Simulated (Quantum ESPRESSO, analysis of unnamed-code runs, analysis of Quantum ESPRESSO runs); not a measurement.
# S on a Se site in ZnSe: local vibrational mode, PBE (Quantum ESPRESSO)

How near does this set-up come to the measured local vibrational mode? Subject: S on a Se site in ZnSe. Set-up: PBE, GBRV 1.5 PBE, 32-site cell, PBE lattice, k: 2x2x2 shifted, displacement 0.15 A. The model is a cell of 32 host atoms with 1 Se taken out and 1 S put in. The frequencies come from force constants among the defect atom and its neighbours, with the masses of the isotopes named.

**The experiment.** Threefold local mode of S: 297 cm⁻¹, by Infrared reflectivity with Kramers-Kronig analysis (ZnSe with ~1% S) (“Optical Studies of Lattice Vibration in II-VI Semiconducting Compounds”, 1968, M. Balkanski).

Method: Quantum ESPRESSO plane-wave DFT, PBE, GBRV 1.5 PBE potentials; relaxation of all atoms of a defect supercell, in Quantum ESPRESSO 7.5.

## 1. Set-up

The cell holds 32 atoms: 16 Zn, 15 Se and 1 S. Cell: a = 9.922 Å, b = 9.922 Å, c = 9.922 Å, α = 109.5°, β = 109.5°, γ = 109.5°. It derives from ZnSe (space group F-43m). Nearest the centre at fractional (0.500, 0.750, 0.500): S28 at 0.00 Å, Zn16 at 2.48 Å, Zn12 at 2.48 Å, Zn7 at 2.48 Å, Zn9 at 2.48 Å, Se21 at 4.05 Å, Se30 at 4.05 Å, Se19 at 4.05 Å.

The host's primitive cell comes from a first run (Quantum ESPRESSO plane-wave DFT, PBE, GBRV 1.5 PBE potentials; relaxation of cell and atoms of a defect-free cell): vectors of 4.051, 4.051 and 4.051 Å. That is 23.50 Å³ an atom, 3.3 % over the diffraction cell's volume. The supercell is built on it.

## 2. Relaxation, charge 0

Every later number rests on the structure around the defect, so the atoms are relaxed at the host's lattice first.

pw.in reads:

```
&CONTROL
  calculation = 'relax'
  prefix = 'pwscf'
  outdir = './tmp'
  pseudo_dir = './pseudo'
  tprnfor = .true.
  disk_io = 'low'
  nstep = 70
  forc_conv_thr = 0.00039
  etot_conv_thr = 0.0001
/
&SYSTEM
  ibrav = 0
  nat = 32
  ntyp = 3
  ecutwfc = 45
  ecutrho = 360
  nbnd = 212
  occupations = 'smearing'
  smearing = 'fd'
  degauss = 0.00073499
/
&ELECTRONS
  conv_thr = 3d-08
  electron_maxstep = 100
  mixing_beta = 0.5
/
&IONS
  ion_dynamics = 'bfgs'
/
ATOMIC_SPECIES
Zn    65.3800 zn_pbe_v1.uspp.F.UPF
Se    78.9710 se_pbe_v1.uspp.F.UPF
S     32.0600 s_pbe_v1.4.uspp.F.UPF
CELL_PARAMETERS angstrom
  -5.7286780755    5.7286780755   -5.7286780755
   5.7286780755    5.7286780755    5.7286780755
   5.7286780755   -5.7286780755   -5.7286780755
ATOMIC_POSITIONS crystal
Zn     0.0000000000    0.0000000000    0.0000000000
Zn     0.0000000000    0.2500000000    0.7500000000
Zn     0.0000000000    0.5000000000    0.5000000000
Zn     0.0000000000    0.7500000000    0.2500000000
Zn     0.2500000000    0.0000000000    0.7500000000
Zn     0.2500000000    0.2500000000    0.5000000000
Zn     0.2500000000    0.5000000000    0.2500000000
Zn     0.2500000000    0.7500000000    0.0000000000
Zn     0.5000000000    0.0000000000    0.5000000000
Zn     0.5000000000    0.2500000000    0.2500000000
Zn     0.5000000000    0.5000000000    0.0000000000
Zn     0.5000000000    0.7500000000    0.7500000000
Zn     0.7500000000    0.0000000000    0.2500000000
Zn     0.7500000000    0.2500000000    0.0000000000
Zn     0.7500000000    0.5000000000    0.7500000000
Zn     0.7500000000    0.7500000000    0.5000000000
Se     0.0000000000    0.0000000000    0.7500000000
Se     0.0000000000    0.2500000000    0.5000000000
Se     0.0000000000    0.5000000000    0.2500000000
Se     0.0000000000    0.7500000000    0.0000000000
Se     0.2500000000    0.0000000000    0.5000000000
Se     0.2500000000    0.2500000000    0.2500000000
Se     0.2500000000    0.5000000000    0.0000000000
Se     0.2500000000    0.7500000000    0.7500000000
Se     0.5000000000    0.0000000000    0.2500000000
Se     0.5000000000    0.2500000000    0.0000000000
Se     0.5000000000    0.5000000000    0.7500000000
S      0.5000000000    0.7500000000    0.5000000000
Se     0.7500000000    0.0000000000    0.0000000000
Se     0.7500000000    0.2500000000    0.7500000000
Se     0.7500000000    0.5000000000    0.5000000000
Se     0.7500000000    0.7500000000    0.2500000000
K_POINTS automatic
2 2 2 1 1 1
```

Launch:

```bash
$ OMP_NUM_THREADS=1 mpirun -n 4 pw.x -nk 2 -in pw.in > pw.out
```

What it wrote:

```text
This program is part of the open-source Quantum ESPRESSO suite
     for quantum simulation of materials; please cite
         "P. Giannozzi et al., J. Phys.:Condens. Matter 21 395502 (2009);
         "P. Giannozzi et al., J. Phys.:Condens. Matter 29 465901 (2017);
         "P. Giannozzi et al., J. Chem. Phys. 152 154105 (2020);
          URL
     in publications or presentations arising from this work. More details at

     Message from routine setup:
     using ibrav=0 with symmetry is DISCOURAGED, use correct ibrav instead

     K-points division:     npool     =       2
     Subspace diagonalization in iterative solution of the eigenvalue problem:
     a serial algorithm will be used

     --------------------
     sticks:   dense  smooth     PW     G-vecs:    dense   smooth      PW
     Min        4756    2373    633               292956   103417   14432
     Max        4757    2374    634               292957   103418   14435
     Sum        9513    4747   1267               585913   206835   28867

     Using Slab Decomposition

     bravais-lattice index     =            0
     lattice parameter (alat)  =      18.7505  a.u.
     unit-cell volume          =    5074.8107 (a.u.)^3
     number of atoms/cell      =           32
     number of atomic types    =            3
     number of electrons       =       416.00
     number of Kohn-Sham states=          212
     kinetic-energy cutoff     =      45.0000  Ry
     charge density cutoff     =     360.0000  Ry
     scf convergence threshold =      3.0E-08
     mixing beta               =       0.5000
     number of iterations used =            8  plain     mixing
     energy convergence thresh.=      1.0E-04
     force convergence thresh. =      3.9E-04
     Exchange-correlation=  SLA  PW   PBX  PBC
                           (   1   4   3   4   0   0   0)
     nstep                     =           70

     celldm(1)=  18.750546  celldm(2)=   0.000000  celldm(3)=   0.000000
     celldm(4)=   0.000000  celldm(5)=   0.000000  celldm(6)=   0.000000

     crystal axes: (cart. coord. in units of alat)
               a(1) = (  -0.577350   0.577350  -0.577350 )
               a(2) = (   0.577350   0.577350   0.577350 )
               a(3) = (   0.577350  -0.577350  -0.577350 )

     reciprocal axes: (cart. coord. in units 2 pi/alat)
               b(1) = (  0.000000  0.866025 -0.866025 )
               b(2) = (  0.866025  0.866025 -0.000000 )
               b(3) = (  0.866025  0.000000 -0.866025 )

     PseudoPot. # 1 for Zn read from file:
     zn_pbe_v1.uspp.F.UPF
     Pseudo is Ultrasoft, Zval = 20.0
     Generated by new atomic code, or converted to UPF format
     Using radial grid of  943 points,  6 beta functions with:
                l(1) =   0
                l(2) =   0
                l(3) =   1
                l(4) =   1
                l(5) =   2
                l(6) =   2
     Q(r) pseudized with  8 coefficients,  rinner =    1.100   1.100   1.100
                                                       1.100   1.100

     PseudoPot. # 2 for Se read from file:
     se_pbe_v1.uspp.F.UPF
     Pseudo is Ultrasoft + core correction, Zval =  6.0
     Generated by new atomic code, or converted to UPF format
     Using radial grid of  877 points,  6 beta functions with:
                l(1) =   0
                l(2) =   0
                l(3) =   1
                l(4) =   1
                l(5) =   2
                l(6) =   2
     Q(r) pseudized with  8 coefficients,  rinner =    1.300   1.300   1.300
                                                       1.300   1.300

     PseudoPot. # 3 for S  read from file:
     s_pbe_v1.4.uspp.F.UPF
     Pseudo is Ultrasoft + core correction, Zval =  6.0
     Generated by new atomic code, or converted to UPF format
     Using radial grid of  907 points,  6 beta functions with:
                l(1) =   0
                l(2) =   0
                l(3) =   1
                l(4) =   1
                l(5) =   2
                l(6) =   2
     Q(r) pseudized with  8 coefficients,  rinner =    1.300   1.300   1.300
                                                       1.300   1.300

     atomic species   valence    mass     pseudopotential
     Zn               20.00    65.38000     Zn( 1.00)
     Se                6.00    78.97100     Se( 1.00)
     S                 6.00    32.06000     S ( 1.00)

     24 Sym. Ops. (no inversion) found (22 have fractional translation)

   Cartesian axes

     site n.     atom                  positions (alat units)
         1        Zn     tau(   1) = (   0.0000000   0.0000000   0.0000000  )
         2        Zn     tau(   2) = (   0.5773503  -0.2886751  -0.2886751  )
         3        Zn     tau(   3) = (   0.5773503   0.0000000   0.0000000  )
         4        Zn     tau(   4) = (   0.5773503   0.2886751   0.2886751  )
         5        Zn     tau(   5) = (   0.2886751  -0.2886751  -0.5773503  )
         6        Zn     tau(   6) = (   0.2886751   0.0000000  -0.2886751  )
         7        Zn     tau(   7) = (   0.2886751   0.2886751   0.0000000  )
         8        Zn     tau(   8) = (   0.2886751   0.5773503   0.2886751  )
         9        Zn     tau(   9) = (   0.0000000   0.0000000  -0.5773503  )
        10        Zn     tau(  10) = (   0.0000000   0.2886751  -0.2886751  )
        11        Zn     tau(  11) = (   0.0000000   0.5773503   0.0000000  )
        12        Zn     tau(  12) = (   0.5773503   0.2886751  -0.2886751  )
        13        Zn     tau(  13) = (  -0.2886751   0.2886751  -0.5773503  )
        14        Zn     tau(  14) = (  -0.2886751   0.5773503  -0.2886751  )
        15        Zn     tau(  15) = (   0.2886751   0.2886751  -0.5773503  )
        16        Zn     tau(  16) = (   0.2886751   0.5773503  -0.2886751  )
        17        Se     tau(  17) = (   0.4330127  -0.4330127  -0.4330127  )
        18        Se     tau(  18) = (   0.4330127  -0.1443376  -0.1443376  )
        19        Se     tau(  19) = (   0.4330127   0.1443376   0.1443376  )
        20        Se     tau(  20) = (   0.4330127   0.4330127   0.4330127  )
        21        Se     tau(  21) = (   0.1443376  -0.1443376  -0.4330127  )
        22        Se     tau(  22) = (   0.1443376   0.1443376  -0.1443376  )
        23        Se     tau(  23) = (   0.1443376   0.4330127   0.1443376  )
        24        Se     tau(  24) = (   0.7216878   0.1443376  -0.1443376  )
        25        Se     tau(  25) = (  -0.1443376   0.1443376  -0.4330127  )
        26        Se     tau(  26) = (  -0.1443376   0.4330127  -0.1443376  )
[...]
atom    9 type  1   force =     0.00039908    0.00039908    0.00039908
     atom   10 type  1   force =     0.00006955   -0.00052561   -0.00052561
     atom   11 type  1   force =     0.00006955    0.00052561    0.00052561
     atom   12 type  1   force =     0.00039908   -0.00039908   -0.00039908
     atom   13 type  1   force =    -0.00052561   -0.00006955    0.00052561
     atom   14 type  1   force =    -0.00006955    0.00052561   -0.00052561
     atom   15 type  1   force =    -0.00052561   -0.00052561    0.00006955
     atom   16 type  1   force =    -0.00039908    0.00039908   -0.00039908
[...]
Total force =     0.004421     Total SCF correction =     0.000034
     Energy error            =      8.3E-05 Ry
     Gradient error          =      6.2E-04 Ry/Bohr

     number of scf cycles    =   9
     number of bfgs steps    =   8

     energy             old  =   -8064.6676413634 Ry
     energy             new  =   -8064.6677242800 Ry

     CASE: energy            _new < energy            _old

     new trust radius        =       0.0059458794 bohr
     new conv_thr            =       0.0000000003 Ry

ATOMIC_POSITIONS (crystal)
Zn               0.0001622229        0.0009157793        0.0001622229
Zn               0.0001622229        0.2501622229        0.7509157793
Zn              -0.0001622229        0.5007535564        0.5000000000
Zn              -0.0001622229        0.7500000000        0.2507535564
Zn               0.2490842207       -0.0007535564        0.7492464436
Zn               0.2507535564        0.2498377771        0.5000000000
Zn               0.2591385889        0.5091385889        0.2591385889
Zn               0.2507535564        0.7500000000       -0.0001622229
Zn               0.5000000000       -0.0091385889        0.5000000000
Zn               0.5000000000        0.2498377771        0.2507535564
Zn               0.5000000000        0.5007535564       -0.0001622229
Zn               0.5000000000        0.7500000000        0.7408614111
Zn               0.7492464436       -0.0007535564        0.2490842207
Zn               0.7509157793        0.2501622229        0.0001622229
Zn               0.7492464436        0.4990842207        0.7492464436
Zn               0.7408614111        0.7500000000        0.5000000000
[...]
NEW-OLD atomic charge density approx. for the potential

     Self-consistent Calculation

     iteration #  1     ecut=    45.00 Ry     beta= 0.50
     Davidson diagonalization with overlap
     ethr =  1.00E-06,  avg # of iterations =  4.0

     Threshold (ethr) on eigenvalues was too large:
     Diagonalizing with lowered threshold

     Davidson diagonalization with overlap
     ethr =  2.59E-09,  avg # of iterations =  7.0

     total energy              =   -8064.66777853 Ry
     estimated scf accuracy    <       0.00001734 Ry

     iteration #  2     ecut=    45.00 Ry     beta= 0.50
     Davidson diagonalization with overlap
     ethr =  4.17E-09,  avg # of iterations =  3.0

     total energy              =   -8064.66778232 Ry
     estimated scf accuracy    <       0.00000499 Ry

     iteration #  3     ecut=    45.00 Ry     beta= 0.50
     Davidson diagonalization with overlap
     ethr =  1.20E-09,  avg # of iterations =  3.0

     total energy              =   -8064.66778339 Ry
     estimated scf accuracy    <       0.00000062 Ry

     iteration #  4     ecut=    45.00 Ry     beta= 0.50
     Davidson diagonalization with overlap
     ethr =  1.48E-10,  avg # of iterations =  3.5

     total energy              =   -8064.66778349 Ry
     estimated scf accuracy    <       0.00000010 Ry

     iteration #  5     ecut=    45.00 Ry     beta= 0.50
     Davidson diagonalization with overlap
     ethr =  2.29E-11,  avg # of iterations =  5.0

     total energy              =   -8064.66778350 Ry
     estimated scf accuracy    <          8.1E-09 Ry

     iteration #  6     ecut=    45.00 Ry     beta= 0.50
     Davidson diagonalization with overlap
     ethr =  1.94E-12,  avg # of iterations =  6.5

     total energy              =   -8064.66778351 Ry
     estimated scf accuracy    <          1.0E-09 Ry

     iteration #  7     ecut=    45.00 Ry     beta= 0.50
     Davidson diagonalization with overlap
     ethr =  2.47E-13,  avg # of iterations =  3.5

     End of self-consistent calculation

          k = 0.4330 0.4330-0.4330 ( 25876 PWs)   bands (ev):

  -119.2960-119.2960-119.2960-119.2960-119.2589-119.2589-119.2589-119.2589
  -119.2589-119.2589-119.2589-119.2589-119.2589-119.2589-119.2589-119.2589
[...]
8.4760   8.5341   8.5341   8.5341

          k = 0.0000 0.4330 0.0000 ( 25871 PWs)   bands (ev):

  -119.2960-119.2960-119.2960-119.2960-119.2590-119.2590-119.2589-119.2589
  -119.2589-119.2589-119.2589-119.2589-119.2589-119.2589-119.2589-119.2589
[...]
-0.1781  -0.1752  -0.1692  -0.1692  -0.1601  -0.1597  -0.1372  -0.1372
    -0.1346  -0.1295  -0.0136  -0.0136  -0.0126  -0.0103   0.0168   0.0205
     1.2631   1.2631   1.2693   1.3225   1.3225   1.3334   1.4217   1.4505
     1.4505   1.4634   1.8375   2.5394   2.5628   2.5628   2.5760   3.0166
     3.0166   3.0245   3.0749   3.5106   3.5106   3.5300   3.5881   4.0055
     4.0055   4.1167   4.1656   4.1656   4.2366   4.2478   4.2478   4.2520
     4.2729   4.2744   4.3026   4.3026   4.3305   4.5524   4.9331   4.9515
     4.9515   5.0022   5.0389   5.0389   5.0516   5.0766   5.4656   5.4656
     8.4161   9.0896   9.1631   9.1641

     the Fermi energy is     7.2538 ev

!    total energy              =   -8064.66778351 Ry
     estimated scf accuracy    <          8.9E-11 Ry
     smearing contrib. (-TS)   =       0.00000000 Ry
     internal energy E=F+TS    =   -8064.66778351 Ry

     The total energy is F=E-TS. E is the sum of the following terms:
     one-electron contribution =   -7585.56933304 Ry
     hartree contribution      =    3887.84928312 Ry
     xc contribution           =   -1129.42875778 Ry
     ewald contribution        =   -3237.51897581 Ry

     convergence has been achieved in   7 iterations

     Forces acting on atoms (cartesian axes, Ry/au):

[...]
atom   25 type  2   force =    -0.00002390   -0.00002233   -0.00002233
     atom   26 type  2   force =     0.00000000    0.00000000   -0.00000000
     atom   27 type  2   force =    -0.00002390    0.00002233    0.00002233
     atom   28 type  3   force =    -0.00000000   -0.00000000    0.00000000
     atom   29 type  2   force =    -0.00002233    0.00002390    0.00002233
     atom   30 type  2   force =    -0.00002233   -0.00002233   -0.00002390
     atom   31 type  2   force =     0.00002233   -0.00002390    0.00002233
     atom   32 type  2   force =     0.00002233   -0.00002233    0.00002390

     Total force =     0.001426     Total SCF correction =     0.000041
     Energy error            =      5.9E-05 Ry
     Gradient error          =      2.8E-04 Ry/Bohr

     bfgs converged in  10 scf cycles and   9 bfgs steps
     (criteria: energy <  1.0E-04 Ry, force <  3.9E-04 Ry/Bohr)

     End of BFGS Geometry Optimization

     Final energy             =   -8064.6677835084 Ry

     File ./tmp/pwscf.bfgs deleted, as requested
Begin final coordinates

ATOMIC_POSITIONS (crystal)
[...]
Se               0.5000000000       -0.0008939024        0.2516045408
Se               0.5000000000        0.2500000000        0.0000000000
Se               0.5000000000        0.5016045408        0.7491060976
S                0.5000000000        0.7500000000        0.5000000000
Se               0.7483954592       -0.0016045408       -0.0024984432
Se               0.7483954592        0.2475015568        0.7483954592
Se               0.7491060976        0.5016045408        0.5000000000
Se               0.7491060976        0.7500000000        0.2516045408
End final coordinates

=------------------------------------------------------------------------------=
   JOB DONE.
=------------------------------------------------------------------------------=
```

Elapsed: 26 min, on 4 MPI ranks of Arm Neoverse V2, shared host; peak memory 3.3 GiB.

Step by step:

```
step  energy less that of the first step (eV)
   0                                   0.0000
   1                                  -0.0200
   2                                  -0.0394
   3                                  -0.0634
   4                                  -0.0872
   5                                  -0.0960
   6                                  -0.0972
   7                                  -0.0982
   8                                  -0.0994
   9                                  -0.1002
```

The atoms that moved most (Å):

```
atom      dx      dy      dz  length
 Zn9  -0.052  -0.052  -0.052   0.091
 Zn7   0.052   0.052  -0.052   0.091
Zn12  -0.052   0.052   0.052   0.091
Zn16   0.052  -0.052   0.052   0.091
Se22   0.014   0.014   0.004   0.021
Se31   0.014   0.004   0.014   0.021
Se27   0.004   0.014   0.014   0.021
Se29  -0.014  -0.004   0.014   0.021
```

Final coordinates:

```xyz
32
Lattice="-5.7287 5.7287 -5.7287 5.7287 5.7287 5.7287 5.7287 -5.7287 -5.7287" Properties=species:S:1:pos:R:3 pbc="T T T"
Zn    0.0052    0.0052    0.0034
Zn    5.7339   -2.8677   -2.8696
Zn    5.7339    0.0034    0.0052
Zn    5.7339    2.8591    2.8610
Zn    2.8610   -2.8696   -5.7234
Zn    2.8591    0.0034   -2.8696
Zn    2.9167    2.9167   -0.0524
Zn    2.8591    5.7339    2.8610
Zn   -0.0524   -0.0524   -5.7810
Zn    0.0034    2.8591   -2.8696
Zn    0.0034    5.7339    0.0052
Zn    5.6763    2.9167   -2.8120
Zn   -2.8696    2.8610   -5.7234
Zn   -2.8677    5.7339   -2.8696
Zn    2.8591    2.8591   -5.7253
Zn    2.9167    5.6763   -2.8120
Se    4.2924   -4.3108   -4.2822
Se    4.2965   -1.4322   -1.4322
Se    4.2924    1.4465    1.4179
Se    4.2965    4.2965    4.2965
Se    1.4179   -1.4281   -4.3108
Se    1.4465    1.4465   -1.4281
Se    1.4465    4.2924    1.4179
Se    7.1465    1.4465   -1.4362
Se   -1.4281    1.4179   -4.3108
Se   -1.4322    4.2965   -1.4322
Se    4.3006    1.4465   -4.2822
S     4.2965    4.2965   -1.4322
Se   -4.3108    4.2924   -4.2822
Se    1.4179    1.4179   -7.1568
Se    1.4465    4.3006   -4.2822
Se    1.4465    7.1465   -1.4362
```

Neighbours of S28 at the end:

```
atom  distance (Å)
 Zn7         2.390
Zn16         2.390
Zn12         2.390
 Zn9         2.390
Se24         4.031
Se30         4.031
Se32         4.031
Se21         4.031
Se25         4.031
Se27         4.031
Se29         4.031
Se17         4.031
Se23         4.031
Se31         4.031
Se19         4.031
Se22         4.031
```

(Part 1 of 2 ends here.)

[Logs are printed without paths, hosts, clocks, repeated set-up lines and the standing remarks that a program may print on its own settings, such as how far it seeks lower states.]

[Hosts, paths, dates, database ids (printed as entryN), source tags and the programs' standing remarks are cut or masked in the printed files.]

[For some hosts the program warned that the k-mesh of the response run may be too coarse for force constants and the static dielectric constant; such warnings are not shown here.]
